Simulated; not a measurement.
An input:

```yaml
crystal:
  lattice:
    - [-2.9024383033, 3.3062292796, 1.3164518427]
    - [3.3062292796, -2.9024383033, 1.3164518427]
    - [1.881553067, 1.881553067, -0.5769079301]
  atoms:
    - { symbol: Pd, position: [0.0080809813, 0.9919190187, 0.0] }
    - { symbol: Pd, position: [0.7419190187, 0.2580809813, 0.5] }
hamiltonian:
  xc: pbe
  pseudopotentials:
    kind: paw_fr
    paw:
      Pd: "pseudopotentials/Pd.paw"
basis:
  ecutwfc: 420
  fft_grid_basis: typed
kpoints:
  mp_grid: { grid: [12, 12, 12], shift: [0, 0, 0] }
magnetization:
  noncollinear: true
  spin_orbit: true
scf:
  occupations: { method: fermi_dirac, width: 0.1 }
```

and its output:

```
Engine: dft, x86_64-unknown-linux-gnu
Pseudopotentials: kind: paw_fr
Pseudopotential: Pd, paw_fr, valence charge 18, recommended cutoff 420 eV (normal) 
Functional definition: PBE
  parameter kappa = 0.804
  parameter beta = 0.06672455060314922
  exchange = pbe_x(kappa = kappa, mu = beta*pi^2/3)
  correlation = pbe_c(beta = beta)
non-collinear run that drives no moment, with spin-orbit: no starting moment large enough to seed its density (crystal.atoms[].spin), no starting occupations that ask for one, no magnetisation constraint and no magnetic field, so the semilocal B_xc is pinned to zero
Crystal: 2 atoms, lattice volume = 32.204 Å³
Basis set: ecut = 420 eV, 627 PW (Γ)
Bands: 44, of which v1, the nominal top of the filled ones, is band 36 counted from 1 (35 counted from 0)
Symmetry: 4 space group operations + 4 with time reversal
Magnetic group: BNS 15.86 (UNI 93), of the structure as read, at distance tolerance 3.2e-5 Å
k-points: 476 of 1728
Projection manifold: j_resolved (fully-relativistic pseudo-atomic orbitals)
Non-local potential: Pd, projectors of the file, l = 0: 2, l = 1: 4, l = 2: 4, l = 3: 2
PAW form: soft (Blöchl's): semilocal exchange-correlation on the pseudo side does not see the compensation charge
PAW one-centre angular grid: Pd, 590 points (default); XC on 64 Gauss nodes
Initial density: superposition of atomic densities (chi_scale 0.1, normalization cell)
Initial wavefunctions: pseudopotential atomic-orbital guess
Functional: x = pbe(κ = 0.804, μ = 0.2195149727645171), c = pbe(β = 0.06672455060314922)
SCF iter   1: F=—  HF=-13951.498593 eV  |F-HF|=—  |Δ(HF+E_count)|=         —  Δρ=1.49e-1  dr2=7.41e0  dr2_m=0.00e0 (ungated)  ethr=3.10e-3  |M|=0.00e0 ∫|m|=0.00e0 μB  |m|>n=0.0e0 m-floor=0.0e0 τ_xc=0.0e0  β_m=0.30  ⟨swp⟩=8.3  Hψ=53440  notcnv=0  defer=138
spin=Noncollinear: Kerker preconditioning applied to the charge; magnetization (m_x, m_y, m_z) channels mix plain (no charge-response kernel on spin).
SCF iter   2: F=—  HF=-13950.202517 eV  |F-HF|=—  |Δ(HF+E_count)|=    1.30e0  Δρ=8.58e-2  dr2=2.47e0  dr2_m=0.00e0 (ungated)  ethr=3.10e-3  |M|=0.00e0 ∫|m|=0.00e0 μB  |m|>n=0.0e0 m-floor=0.0e0 τ_xc=0.0e0  β_m=0.49  ⟨swp⟩=2.0  Hψ=18378  notcnv=0  defer=628
SCF iter   3: F=—  HF=-13949.594874 eV  |F-HF|=—  |Δ(HF+E_count)|=   6.08e-1  Δρ=2.20e-2  dr2=8.21e-2  dr2_m=0.00e0 (ungated)  ethr=3.10e-3  |M|=0.00e0 ∫|m|=0.00e0 μB  |m|>n=0.0e0 m-floor=0.0e0 τ_xc=0.0e0  β_m=0.75  ⟨swp⟩=2.1  Hψ=16560  notcnv=0  defer=632
SCF iter   4: F=—  HF=-13949.596677 eV  |F-HF|=—  |Δ(HF+E_count)|=   1.80e-3  Δρ=3.42e-3  dr2=4.35e-3  dr2_m=0.00e0 (ungated)  ethr=2.28e-4  |M|=0.00e0 ∫|m|=0.00e0 μB  |m|>n=0.0e0 m-floor=0.0e0 τ_xc=0.0e0  β_m=0.87  ⟨swp⟩=2.8  Hψ=21230  notcnv=0  defer=746
SCF iter   5: F=—  HF=-13949.597109 eV  |F-HF|=—  |Δ(HF+E_count)|=   4.32e-4  Δρ=1.39e-3  dr2=5.33e-4  dr2_m=0.00e0 (ungated)  ethr=1.21e-5  |M|=0.00e0 ∫|m|=0.00e0 μB  |m|>n=0.0e0 m-floor=0.0e0 τ_xc=0.0e0  β_m=0.94  ⟨swp⟩=2.0  Hψ=14306  notcnv=0  defer=746
SCF iter   6: F=—  HF=-13949.597251 eV  |F-HF|=—  |Δ(HF+E_count)|=   1.42e-4  Δρ=3.16e-4  dr2=3.83e-5  dr2_m=0.00e0 (ungated)  ethr=1.48e-6  |M|=0.00e0 ∫|m|=0.00e0 μB  |m|>n=0.0e0 m-floor=0.0e0 τ_xc=0.0e0  β_m=0.97  ⟨swp⟩=2.6  Hψ=14628  notcnv=0  defer=746
SCF iter   7: F=—  HF=-13949.597253 eV  |F-HF|=—  |Δ(HF+E_count)|=   2.25e-6  Δρ=7.29e-5  dr2=1.97e-6  dr2_m=0.00e0 (ungated)  ethr=1.07e-7  |M|=0.00e0 ∫|m|=0.00e0 μB  |m|>n=0.0e0 m-floor=0.0e0 τ_xc=0.0e0  β_m=0.98  ⟨swp⟩=2.0  Hψ=14246  notcnv=0  defer=746
SCF iter   8: F=-13949.597253 eV  HF=-13949.597253 eV  |F-HF|=2.84e-8  |Δ(HF+E_count)|=   4.98e-8  Δρ=1.65e-5  dr2=7.69e-8  dr2_m=0.00e0 (ungated)  ethr=2.78e-10  |M|=0.00e0 ∫|m|=0.00e0 μB  |m|>n=0.0e0 m-floor=0.0e0 τ_xc=0.0e0  ⟨swp⟩=1.7  Hψ=27900  notcnv=0
SCF 1 converged in 8 iterations: F = -13949.597253 eV  dr2 = 7.69e-8
SCF converged after 8 iterations
Magnetization: |M| = 0.0000 μB,  M = (+0.0000, +0.0000, +0.0000) μB
Absolute magnetization: 0.0000 μB (∫|m|)
  site 0: m = (+0.0000, +0.0000, +0.0000) μB, |m| = 0.0000 μB  (R = 1.11 Å)
  site 1: m = (+0.0000, +0.0000, +0.0000) μB, |m| = 0.0000 μB  (R = 1.11 Å)
Free energy (F): -13949.597253 eV
Harris-Foulkes:  -13949.597253 eV  (|F-HF|=2.84e-8)
Internal energy: -13949.491322 eV  (E = F + TS)
E sigma→0 (E₀):  -13949.544287 eV
Entropy (-TS):   -0.105931 eV (-52.965 meV/atom)
Fermi energy:    17.708108 eV
--- Per-component energies (eV) ---
  E_band       = -345.328591
  E_kinetic    = 1026.424421
  E_local      = -3824.218820  (includes V_loc(G=0)·N_el)
  E_nonlocal   = 432.330028
  E_hartree    = 1550.360466
  E_xc         = -336.612003
  E_vxc        = -422.222970  (∫ρ·V_xc dr)
  E_paw        = -7503.462201  (= ΣΔE_a)
  E_vpaw       = -658.378927  (= ΣTr[D̂ρ^β])
  E_aug_tail   = 0.000456  (compensation charges beyond the density's cutoff)
  E_ewald      = -5294.313670
  E_smearing   = -0.105931  (= −TS)
  E_closure    = -0.000000  (closes the sum)
  Σ components = -13949.597253   (vs F -13949.597253, Δ=0.00e0)
```

Command:

```sh
dft run input.yaml --threads 1 --pin off --max-ram 3584MiB --backend cpu --events-out ev --progress --plain --runs-dir out
```

On 1 thread of Intel(R) Xeon(R) Platinum 8259CL CPU @ 2.50GHz (Skylake/Cascade Lake) (shared host) this took about 120 s of wall time and 120 s of CPU time.
